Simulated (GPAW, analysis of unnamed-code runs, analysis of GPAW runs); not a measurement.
# Reproducing a measured charge-transition level: Sb on a Ga site in GaAs (GPAW), part 3 of 4

Subject: Sb on a Ga site in GaAs. Wanted: its charge-transition level, in one set-up (PBE, plane waves 300 eV, 32-site cell, PBE lattice, k: the single point 1/4 1/4 1/4 then 2x2x2 shifted, dielectric constants 10.9 and 12.9 (handbook)). The model is a cell of 32 host atoms with 1 Ga taken out and 1 Sb put in. The level is the Fermi energy at which two charge states have equal formation energy, after a correction for the images of the charge. This set-up takes another basis size than the usual one.

GPAW 26.7.0; PBE, plane waves 300 eV, 32-site cell, PBE lattice, k: the single point 1/4 1/4 1/4 then 2x2x2 shifted, dielectric constants 10.9 and 12.9 (handbook).

So far: The starting structure; Relaxation, charge +1; Single point, charge +1.

## Step 4: Relaxation, charge 0

Level of this step: GPAW plane-wave PAW DFT, PBE; relaxation of all atoms of a defect supercell (GPAW).

run.py

```python
import numpy as np
from ase.io import read, write
from ase.parallel import parprint, world
from gpaw import GPAW, PW
from ase.optimize import BFGS

atoms = read('POSCAR')
calc = GPAW(mode=PW(300),
            xc='PBE',
            kpts=[[0.25, 0.25, 0.25]],
            occupations={'name': 'fermi-dirac', 'width': 0.01},
            nbands=78,
            convergence={'density': 1e-05, 'forces': 0.001},
            maxiter=150,
            symmetry='off',
            txt='gpaw.txt')
atoms.calc = calc
opt = BFGS(atoms, trajectory='relax.traj', logfile='-')
done = opt.run(fmax=0.02, steps=80)
parprint('Converged:', done)
energy = atoms.get_potential_energy()
forces = atoms.get_forces()
parprint(f'Energy: {energy:.6f} eV, largest force {np.linalg.norm(forces, axis=1).max():.4f} eV/A')
calc.write('gs.gpw')
write('final.xyz', atoms)
for s in range(calc.get_number_of_spins()):
    parprint('Levels (eV), spin', s, calc.get_eigenvalues(kpt=0, spin=s)[-16:].round(3))
```

POSCAR

```
Ga Sb Ga As
 1.0000000000000000
    -5.7666441573936318    5.7666441573936389   -5.7666441573936309
     5.7666441573936371    5.7666441573936247    5.7666441573936131
     5.7666441573936513   -5.7666441573936247   -5.7666441573936247
 Ga  Sb  Ga  As 
   6   1   9  16
Direct
 -0.0020978495915311 -0.0006644428323821  0.0037690247123577
  0.0003131724115281  0.2467223965994140  0.7528211694297094
[... 1 atom line left out ...]
 -0.0043480155661377  0.7463719921378342  0.2440891269871738
[... 1 atom line left out ...]
  0.2486668173091514  0.2483781621427321  0.4942125481690392
  0.2550085143550900  0.4994910063870937  0.2520148143611737
  0.2505798717950350  0.7550679613813025  0.0040139068550081
  0.4956641317207717 -0.0021853498335738  0.5013654786070439
[... 6 atom lines left out ...]
  0.7518755864051017  0.7532508266489624  0.5059465656569540
[... 2 atom lines left out ...]
  0.0058389876504714  0.5018052042022673  0.2514405277200090
[... 2 atom lines left out ...]
  0.2549086688777499  0.2511998136100089  0.2547924617022388
  0.2440553161352872  0.4975034856519667 -0.0039533543215230
[... 4 atom lines left out ...]
  0.4946080994281035  0.7483843700846380  0.4955100068480038
[... 3 atom lines left out ...]
  0.7538724248168315  0.7478371601598020  0.2509263292819716
```

Started as:

```sh
$ OMP_NUM_THREADS=1 mpirun -n 4 gpaw python run.py > stdout
```

The program printed:

```text
__  _  _
 | _ |_)|_||  |
 |__||  | ||/\| - 26.7.0

Input parameters:
  mode=PW(ecut=300.0),
  convergence={'density': 1e-05, 'forces': 0.001},
  kpts=KPoints(kpts=array([[0.25, 0.25, 0.25]])),
  maxiter=150,
  nbands=78,
  occupations=Occupations(name='fermi-dirac', width=0.01),
  symmetry=Symmetry(point_group=False, time_reversal=False),
  xc=XC(name='PBE')

Diagonalizing LCAO Hamiltonian
Converting LCAO to pw mode

                               Ga As

                                    Ga
                           As
                        Ga
                             As As
                             Sb
                    As            As
                 Ga  Ga        Ga  Ga
                      Ga As          GaAs
             As            As As
                            Ga
                  As            As
               Ga             Ga Ga
                       As
                     Ga
                         As As
                          Ga

Atoms  # Å, Bohr magnetons
|    | symbol |         x |         y |         z |    initial magnetic moments |
|----|--------|-----------|-----------|-----------|-----------------------------|
|  0 |     Ga |  0.030001 | -0.037664 | -0.013469 | ( 0.0000,  0.0000,  0.0000) |
|  1 |     Ga |  5.762206 | -2.916686 | -2.920297 | ( 0.0000,  0.0000,  0.0000) |
|  2 |     Ga |  5.797904 | -0.020717 |  0.033070 | ( 0.0000,  0.0000,  0.0000) |
|  3 |     Ga |  5.736710 |  2.871413 |  2.921560 | ( 0.0000,  0.0000,  0.0000) |
|  4 |     Ga |  2.914332 | -2.910811 | -5.738667 | ( 0.0000,  0.0000,  0.0000) |
|  5 |     Ga |  2.848283 |  0.016334 | -2.851612 | ( 0.0000,  0.0000,  0.0000) |
|  6 |     Sb |  2.863123 |  2.897650 | -0.043436 | ( 0.0000,  0.0000,  0.0000) |
|  7 |     Ga |  2.932350 |  5.776066 |  2.886057 | ( 0.0000,  0.0000,  0.0000) |
|  8 |     Ga |  0.020276 | -0.045480 | -5.762117 | ( 0.0000,  0.0000,  0.0000) |
|  9 |     Ga | -0.033455 |  2.849662 | -2.899063 | ( 0.0000,  0.0000,  0.0000) |
| 10 |     Ga | -0.019886 |  5.770924 | -0.045675 | ( 0.0000,  0.0000,  0.0000) |
| 11 |     Ga |  5.776900 |  2.916226 | -2.919546 | ( 0.0000,  0.0000,  0.0000) |
| 12 |     Ga | -2.860457 |  2.926566 | -5.756294 | ( 0.0000,  0.0000,  0.0000) |
| 13 |     Ga | -2.843951 |  5.737293 | -2.873919 | ( 0.0000,  0.0000,  0.0000) |
| 14 |     Ga |  2.914994 |  2.851923 | -5.789249 | ( 0.0000,  0.0000,  0.0000) |
| 15 |     Ga |  2.925544 |  5.761915 | -2.909683 | ( 0.0000,  0.0000,  0.0000) |
| 16 |     As |  4.287616 | -4.324404 | -4.358199 | ( 0.0000,  0.0000,  0.0000) |
| 17 |     As |  4.345652 | -1.468514 | -1.404895 | ( 0.0000,  0.0000,  0.0000) |
| 18 |     As |  4.310029 |  1.477435 |  1.410093 | ( 0.0000,  0.0000,  0.0000) |
| 19 |     As |  4.310691 |  4.339952 |  4.370499 | ( 0.0000,  0.0000,  0.0000) |
| 20 |     As |  1.416876 | -1.408492 | -4.296956 | ( 0.0000,  0.0000,  0.0000) |
| 21 |     As |  1.447910 |  1.449250 | -1.490685 | ( 0.0000,  0.0000,  0.0000) |
| 22 |     As |  1.438748 |  4.299103 |  1.484343 | ( 0.0000,  0.0000,  0.0000) |
| 23 |     As |  7.186722 |  1.413608 | -1.406345 | ( 0.0000,  0.0000,  0.0000) |
| 24 |     As | -1.395258 |  1.426845 | -4.313703 | ( 0.0000,  0.0000,  0.0000) |
| 25 |     As | -1.404081 |  4.307221 | -1.413871 | ( 0.0000,  0.0000,  0.0000) |
| 26 |     As |  4.279458 |  1.423710 | -4.314726 | ( 0.0000,  0.0000,  0.0000) |
| 27 |     As |  4.320867 |  4.310465 | -1.393992 | ( 0.0000,  0.0000,  0.0000) |
| 28 |     As | -4.307289 |  4.363493 | -4.298452 | ( 0.0000,  0.0000,  0.0000) |
| 29 |     As |  1.470742 |  1.479309 | -7.192913 | ( 0.0000,  0.0000,  0.0000) |
| 30 |     As |  1.477787 |  4.358172 | -4.334650 | ( 0.0000,  0.0000,  0.0000) |
| 31 |     As |  1.412200 |  7.212822 | -1.481806 | ( 0.0000,  0.0000,  0.0000) |

Unit cell  # Å
| periodic |         x |         y |         z |  lengths |     angles |
|----------|-----------|-----------|-----------|----------|------------|
|      yes | -5.766644 |  5.766644 | -5.766644 | 9.988121 | 109.471221 |
|      yes |  5.766644 |  5.766644 |  5.766644 | 9.988121 | 109.471221 |
|      yes |  5.766644 | -5.766644 | -5.766644 | 9.988121 | 109.471221 |

Number of symmetries: 1
Symmetry operations  # r_c * U_cc + t_c -> r_c
|   | kind |            matrix            |
|---|------|------------------------------|
| 0 |  E   |  1, 0, 0,  0, 1, 0,  0, 0, 1 |

BZ-sampling:
  Number of BZ points: 1
  Number of IBZ points: 1

K-points  # in reciprocal-cell coordinates
|   |                                coordinates |     weight |
|---|--------------------------------------------|------------|
| 0 | (  0.25000000,   0.25000000,   0.25000000) | 1.00000000 |

Plane wave coefficients: 9024
Cutoff: 300.0 eV

Spin-components: 1 (collinear spins)
Bands:           78
Projectors:      161
Spin-degeneracy: 2
Datatype:        complex128

Density:
  Valence electrons: 140.0
  Components: 1
  Grid points: [40 40 40]
  Charge: 0.0  # |e|

Potential:
  Grid points: [40 40 40]

species:
  Ga:
    name:    Gallium
    Z:       31.0
    valence: 3
    core:    28
    charge:  0.0  # [|e|]
    compensation charges:
      type: gauss
      rc: 0.37  # [Å]
      lmax: 2
    cutoffs:
      filter: 2.06  # [Å]
      core: 4.17  # [Å]
    projectors
    | kind |    occ | energy [eV] | rcut [Å] |
    |------|--------|-------------|----------|
    |   4s |  2.000 |      -8.945 |    1.164 |
    |   4p |  1.000 |      -2.580 |    1.164 |
    |    s |        |      18.266 |    1.164 |
    |    p |        |      24.631 |    1.164 |
    |    d |        |       0.000 |    1.164 |

    Using partial waves for Ga as LCAO basis

  Sb:
    name:    Antimony
    Z:       51.0
    valence: 15
    core:    36
    charge:  0.0  # [|e|]
    compensation charges:
      type: gauss
      rc: 0.36  # [Å]
      lmax: 2
    cutoffs:
      filter: 2.23  # [Å]
      core: 2.23  # [Å]
    projectors
    | kind |    occ | energy [eV] | rcut [Å] |
    |------|--------|-------------|----------|
    |   5s |  2.000 |     -12.815 |    1.154 |
    |   5p |  3.000 |      -4.830 |    1.233 |
    |   4d | 10.000 |     -33.514 |    1.196 |
    |    s |        |      14.396 |    1.154 |
    |    p |        |      22.381 |    1.233 |
    |    d |        |      -6.303 |    1.196 |

    Using partial waves for Sb as LCAO basis

  As:
    name:    Arsenic
    Z:       33.0
    valence: 5
    core:    28
    charge:  0.0  # [|e|]
    compensation charges:
      type: gauss
      rc: 0.33  # [Å]
      lmax: 2
    cutoffs:
      filter: 1.87  # [Å]
      core: 2.96  # [Å]
[...]
|  6 |     Sb |  2.877474 |  2.883443 | -0.003116 | ( 0.0000,  0.0000,  0.0000) |
[...]
Unit cell  # Å
| periodic |         x |         y |         z |  lengths |     angles |
|----------|-----------|-----------|-----------|----------|------------|
|      yes | -5.766644 |  5.766644 | -5.766644 | 9.988121 | 109.471221 |
|      yes |  5.766644 |  5.766644 |  5.766644 | 9.988121 | 109.471221 |
|      yes |  5.766644 | -5.766644 | -5.766644 | 9.988121 | 109.471221 |

convergence criteria:
- Maximum integral of absolute [dens]ity change: 1e-05 electrons / valence electron
- Maximum change in the atomic [forces] across last 2 cycles: 0.001 eV/Ang OR
Maximum error relative to the maximum force is below inf
- Maximum [total energy] change in last 3 cyles: 0.0005 eV / valence electron
- Maximum integral of absolute [eigenst]ate change: 4e-08 eV^2 / valence electron
maximum number of iterations: 150

SCF iterations
|iter     | |      energy | eigst |  dens |force |
|---------|-|-------------|-------|-------|------|
|iter:   1| | -128.779082c| -4.42 |       |      |
[...]
|iter:   3| | -128.778752c| -5.08 | -3.30 |      |
|iter:   4| | -128.778740c| -5.99 | -3.71 |      |
|iter:   5| | -128.778738c| -6.63 | -4.01 |      |
|iter:   6| | -128.778738c| -7.27 | -4.37 |      |
|iter:   7| | -128.778738c| -7.84c| -4.77 |      |
|iter:   8| | -128.778738c| -7.85c| -5.16c|-1.61 |
|iter:   9| | -128.778738c| -8.33c| -5.60c|-3.43c|

Converged in 9 steps
Energy contributions relative to reference atoms: (reference = -1953599.208784)

Energy contributions:
  Kinetic:         365.481405
  Coulomb:        -325.042221
  Zero:              0.255271
  External:          0.000000
  Xc:             -169.473192
  Entropy:          -0.000000
  Spinorbit:         0.000000
  ----------------------------
  Free energy:    -128.778738
  Extrapolated:   -128.778738

dipole moment: (30.402306, 28.951356, -150.965244)  # |e|*Ang

Fermi level: 5.408
Eigenvalues  # (at kpt = [0.250, 0.250, 0.250])
| band index |      eig [eV] | occ [0-2] |
|------------|---------------|-----------|
[...]
|        ... |               |           |
[...]
Gap: 0.738 eV
Transition (v -> c):
  (s=0, k=0, n=69, [0.25, 0.25, 0.25]) -> (s=0, k=0, n=70, [0.25, 0.25, 0.25])
No difference between direct/indirect transitions

Forces  # eV/Ang
|        x |        y |        z |
|----------|----------|----------|
[...]
Ga As

                                     Ga
                           As
                        Ga
                             As As
                             Sb
                 Ga As         Ga As
                    Ga             Ga  As
                      Ga As          Ga
             As            As As
                            Ga
                  As            As
               Ga            Ga  Ga
                       As
                     Ga
                         As As
                          Ga

Atoms  # Å, Bohr magnetons
|    | symbol |         x |         y |         z |    initial magnetic moments |
|----|--------|-----------|-----------|-----------|-----------------------------|
[...]
|  6 |     Sb |  2.878154 |  2.883515 | -0.003319 | ( 0.0000,  0.0000,  0.0000) |
[...]
|  8 |     Ga |  0.059218 |  0.044321 | -5.778579 | ( 0.0000,  0.0000,  0.0000) |
|  9 |     Ga | -0.048031 |  2.861276 | -2.934243 | ( 0.0000,  0.0000,  0.0000) |
| 10 |     Ga | -0.041046 |  5.810935 |  0.021521 | ( 0.0000,  0.0000,  0.0000) |
| 11 |     Ga |  5.818705 |  2.896374 | -2.932353 | ( 0.0000,  0.0000,  0.0000) |
| 12 |     Ga | -2.882183 |  2.878502 | -5.767149 | ( 0.0000,  0.0000,  0.0000) |
| 13 |     Ga | -2.855862 |  5.715634 | -2.831211 | ( 0.0000,  0.0000,  0.0000) |
| 14 |     Ga |  2.883317 |  2.880845 | -5.760858 | ( 0.0000,  0.0000,  0.0000) |
| 15 |     Ga |  2.908145 |  5.814376 | -2.926969 | ( 0.0000,  0.0000,  0.0000) |
[...]
| 24 |     As | -1.472142 |  1.416395 | -4.360195 | ( 0.0000,  0.0000,  0.0000) |
| 25 |     As | -1.414242 |  4.287784 | -1.403991 | ( 0.0000,  0.0000,  0.0000) |
| 26 |     As |  4.296410 |  1.471163 | -4.304006 | ( 0.0000,  0.0000,  0.0000) |
| 27 |     As |  4.468602 |  4.456633 | -1.573617 | ( 0.0000,  0.0000,  0.0000) |
| 28 |     As | -4.283742 |  4.341113 | -4.354510 | ( 0.0000,  0.0000,  0.0000) |
| 29 |     As |  1.481715 |  1.471819 | -7.225623 | ( 0.0000,  0.0000,  0.0000) |
| 30 |     As |  1.479141 |  4.291368 | -4.298013 | ( 0.0000,  0.0000,  0.0000) |
| 31 |     As |  1.475900 |  7.185596 | -1.408813 | ( 0.0000,  0.0000,  0.0000) |

Unit cell  # Å
| periodic |         x |         y |         z |  lengths |     angles |
|----------|-----------|-----------|-----------|----------|------------|
|      yes | -5.766644 |  5.766644 | -5.766644 | 9.988121 | 109.471221 |
|      yes |  5.766644 |  5.766644 |  5.766644 | 9.988121 | 109.471221 |
|      yes |  5.766644 | -5.766644 | -5.766644 | 9.988121 | 109.471221 |

convergence criteria:
- Maximum integral of absolute [dens]ity change: 1e-05 electrons / valence electron
- Maximum change in the atomic [forces] across last 2 cycles: 0.001 eV/Ang OR
Maximum error relative to the maximum force is below inf
- Maximum [total energy] change in last 3 cyles: 0.0005 eV / valence electron
- Maximum integral of absolute [eigenst]ate change: 4e-08 eV^2 / valence electron
maximum number of iterations: 150

SCF iterations
|iter     | |      energy | eigst |  dens |force |
|---------|-|-------------|-------|-------|------|
|iter:   1| | -128.778944c| -5.15 |       |      |
|iter:   2| | -128.778927c| -6.48 | -3.61 |      |
|iter:   3| | -128.778889c| -5.80 | -3.68 |      |
|iter:   4| | -128.778886c| -6.71 | -4.06 |      |
|iter:   5| | -128.778885c| -7.32 | -4.40 |      |
|iter:   6| | -128.778885c| -7.74c| -4.74 |      |
|iter:   7| | -128.778885c| -7.91c| -5.09c|-1.84 |
|iter:   8| | -128.778885c| -8.51c| -5.54c|-3.65c|

Converged in 8 steps
Energy contributions relative to reference atoms: (reference = -1953599.208784)

Energy contributions:
  Kinetic:         365.495032
  Coulomb:        -325.053243
  Zero:              0.255061
  External:          0.000000
  Xc:             -169.475735
  Entropy:          -0.000000
  Spinorbit:         0.000000
  ----------------------------
  Free energy:    -128.778885
  Extrapolated:   -128.778885

dipole moment: (30.435858, 28.941229, -150.979699)  # |e|*Ang

Fermi level: 5.408
Eigenvalues  # (at kpt = [0.250, 0.250, 0.250])
| band index |      eig [eV] | occ [0-2] |
|------------|---------------|-----------|
[...]
|        ... |               |           |
[...]
|         70 |         5.736 |     0.000 |
|         71 |         5.737 |     0.000 |
|         72 |         5.739 |     0.000 |
|         73 |         6.201 |     0.000 |
|         74 |         6.348 |     0.000 |
|         75 |         6.359 |     0.000 |
|         76 |         6.366 |     0.000 |
|         77 |         6.639 |     0.000 |

Gap: 0.737 eV
Transition (v -> c):
  (s=0, k=0, n=69, [0.25, 0.25, 0.25]) -> (s=0, k=0, n=70, [0.25, 0.25, 0.25])
No difference between direct/indirect transitions

Forces  # eV/Ang
|        x |        y |        z |
|----------|----------|----------|
[...]
|  0.00025 |  0.00319 |  0.00582 |  # As  24
| -0.00430 | -0.00799 | -0.00514 |  # As  25
| -0.00052 | -0.00098 | -0.00199 |  # As  26
| -0.00153 |  0.00855 |  0.00624 |  # As  27
| -0.00054 |  0.00400 |  0.00730 |  # As  28
| -0.00553 | -0.00663 | -0.00449 |  # As  29
| -0.00093 | -0.00225 | -0.01330 |  # As  30
|  0.00413 | -0.00005 |  0.00064 |  # As  31

# Writing to gs.gpw (mode='')
```

The steps of the relaxation:

| step | energy less that of the first step (eV) |
| --- | --- |
| 0 | 0.0000 |
| 1 | -0.4416 |
| 2 | -1.3113 |
| 3 | -1.3692 |
| 4 | -1.4229 |
| 5 | -1.4687 |
| 6 | -1.4885 |
| 7 | -1.4951 |
| 8 | -1.5000 |
| 9 | -1.5047 |
| 10 | -1.5085 |
| 11 | -1.5109 |
| 12 | -1.5129 |
| 13 | -1.5151 |
| 14 | -1.5167 |
| 15 | -1.5173 |
| 16 | -1.5174 |

The atoms that moved most (Å):

| atom | dx | dy | dz | length |
| --- | --- | --- | --- | --- |
| As19 | 0.150 | -0.168 | 0.161 | 0.277 |
| As28 | 0.148 | 0.146 | -0.180 | 0.275 |
| As23 | -0.126 | 0.161 | 0.102 | 0.229 |
| As22 | -0.140 | -0.151 | -0.091 | 0.225 |
| Ga6 | 0.031 | -0.071 | -0.075 | 0.108 |
| Ga2 | -0.039 | 0.047 | 0.089 | 0.108 |
| As32 | 0.064 | -0.027 | 0.073 | 0.101 |
| Ga9 | 0.039 | 0.090 | -0.016 | 0.099 |

The relaxed structure:

```xyz
32
Lattice="-5.7666 5.7666 -5.7666 5.7666 5.7666 5.7666 5.7666 -5.7666 -5.7666" Properties=species:S:1:pos:R:3 pbc="T T T"
Ga   -0.0401   -0.0533   -0.0126
Ga    5.7232   -2.8699   -2.8315
Ga    5.8232   -0.0498    0.0182
Ga    5.8152    2.8646    2.9320
Ga    2.8862   -2.8863   -5.7644
Ga    2.8789   -0.0548   -2.9270
Sb    2.8782    2.8835   -0.0033
Ga    2.8755    5.8142    2.9399
Ga    0.0592    0.0443   -5.7786
Ga   -0.0480    2.8613   -2.9342
Ga   -0.0410    5.8109    0.0215
Ga    5.8187    2.8964   -2.9324
Ga   -2.8822    2.8785   -5.7671
Ga   -2.8559    5.7156   -2.8312
Ga    2.8833    2.8808   -5.7609
Ga    2.9081    5.8144   -2.9270
As    4.3506   -4.2942   -4.3583
As    4.2996   -1.4273   -1.4027
As    4.4597    1.3096    1.5711
As    4.2956    4.2888    4.3125
As    1.4301   -1.4780   -4.3517
As    1.3081    1.2987   -1.5812
As    1.3126    4.4603    1.5863
As    7.1930    1.4745   -1.4072
As   -1.4721    1.4164   -4.3602
As   -1.4142    4.2878   -1.4040
As    4.2964    1.4712   -4.3040
As    4.4686    4.4566   -1.5736
As   -4.2837    4.3411   -4.3545
As    1.4817    1.4718   -7.2256
As    1.4791    4.2914   -4.2980
As    1.4759    7.1856   -1.4088
```

Neighbours of Sb7 at the end:

| atom | distance (Å) |
| --- | --- |
| As19 | 2.731 |
| As23 | 2.732 |
| As22 | 2.732 |
| As28 | 2.733 |
| Ga11 | 4.134 |
| Ga16 | 4.140 |
| Ga1 | 4.140 |
| Ga10 | 4.142 |
| Ga2 | 4.144 |
| Ga6 | 4.145 |
| Ga12 | 4.150 |
| Ga4 | 4.152 |
| Ga14 | 4.153 |
| Ga8 | 4.153 |
| Ga9 | 4.154 |
| Ga3 | 4.157 |

From the first step to the last the energy fell by 1.517 eV, and the largest move was 0.28 Å (As19 and 1 other atom alike). Judged within 0.08 Å, the space group went from P1 to I-43m.

[end of part 3 of 4]

[Logs are printed without paths, hosts, clocks, repeated set-up lines and the standing remarks that a program may print on its own settings, such as how far it seeks lower states.]

[Hosts, paths, dates, database ids (printed as entryN), source tags and the programs' standing remarks are cut or masked in the printed files.]

[For some hosts the program warned that the k-mesh of the response run may be too coarse for force constants and the static dielectric constant; such warnings are not shown here.]
